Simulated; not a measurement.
Level of theory: DFT PBE, scalar-relativistic, plane waves, PAW. All cells share a 420 eV cutoff and Γ-centred k meshes spaced at most about 0.3 Å⁻¹ (about 0.25 or finer for metals, 2π included). No spin polarisation.

Each guess is relaxed in cell and atoms at zero pressure, on a coarse mesh first where it starts far from rest and then on a converged one. The steps can't lower the symmetry of the start, but it can rise. Energies are static (0 K, no zero-point motion).

Two unrelaxed guesses for Ti3WN4:

A. (collinear spin from parallel moments)

```
CELL_PARAMETERS angstrom
-2.33051 2.33051 4.66102
2.33051 -2.33051 4.66102
2.33051 2.33051 -4.66102
ATOMIC_POSITIONS crystal
Ti 0.75000 0.25000 0.50000
Ti 0.25000 0.75000 0.50000
Ti 0.00000 0.00000 0.00000
W 0.50000 0.50000 0.00000
N 0.50000 0.00000 0.50000
N 0.00000 0.50000 0.50000
N 0.25000 0.25000 0.00000
N 0.75000 0.75000 0.00000
```

B. (collinear spin from parallel moments)

```
CELL_PARAMETERS angstrom
6.20419 0.00000 0.00000
-3.10209 5.37298 0.00000
0.00000 0.00000 3.03769
ATOMIC_POSITIONS crystal
Ti 0.00000 0.50000 0.50000
Ti 0.50000 0.00000 0.50000
Ti 0.50000 0.50000 0.50000
W 0.00000 0.00000 0.50000
N 0.83333 0.66667 0.00000
N 0.83333 0.16667 0.00000
N 0.33333 0.66667 0.00000
N 0.33333 0.16667 0.00000
```

Question: Do they relax into the same structure? If not, which is lower?

Answer: No. A ends lower, by 76 meV/atom. A: I4/mmm at 12.7 Å³/atom → I4/mmm at 9.7 Å³/atom; B: P-6m2 at 12.7 Å³/atom → P-6m2 at 9.9 Å³/atom. Counting N atoms around Ti and W (those within 1.25 times the shortest such distance or 1.15 times the sum of covalent radii), the end of A and the end of B both have Ti 6, W 6. End of A. Conventional cell: a = 4.271 Å, c = 8.525 Å. Around Ti on a site of symmetry -4m2 lie 6 N at 2.13–2.14 Å, 4 W at 3.02 Å and 8 Ti at 3.02 Å; W is surrounded by 6 N at 2.14–2.16 Å and 12 Ti at 3.02 Å; N on a site of symmetry mmm has 4 Ti at 2.13–2.14 Å and 2 W at 2.14 Å; 2 more sites not described. End of B. Conventional cell: a = 5.767 Å, c = 2.750 Å. Ti is surrounded by 6 N at 2.12–2.18 Å, 6 Ti at 2.75–2.96 Å and 2 W at 2.88 Å; W has 6 N at 2.15 Å, 2 W at 2.75 Å and 6 Ti at 2.88 Å; around N on a site of symmetry mm2 lie 2 W at 2.15 Å and 4 Ti at 2.18 Å; 1 more site not described.

Ends held by symmetry can be saddle points. These runs have no spin–orbit coupling, which can matter for W.
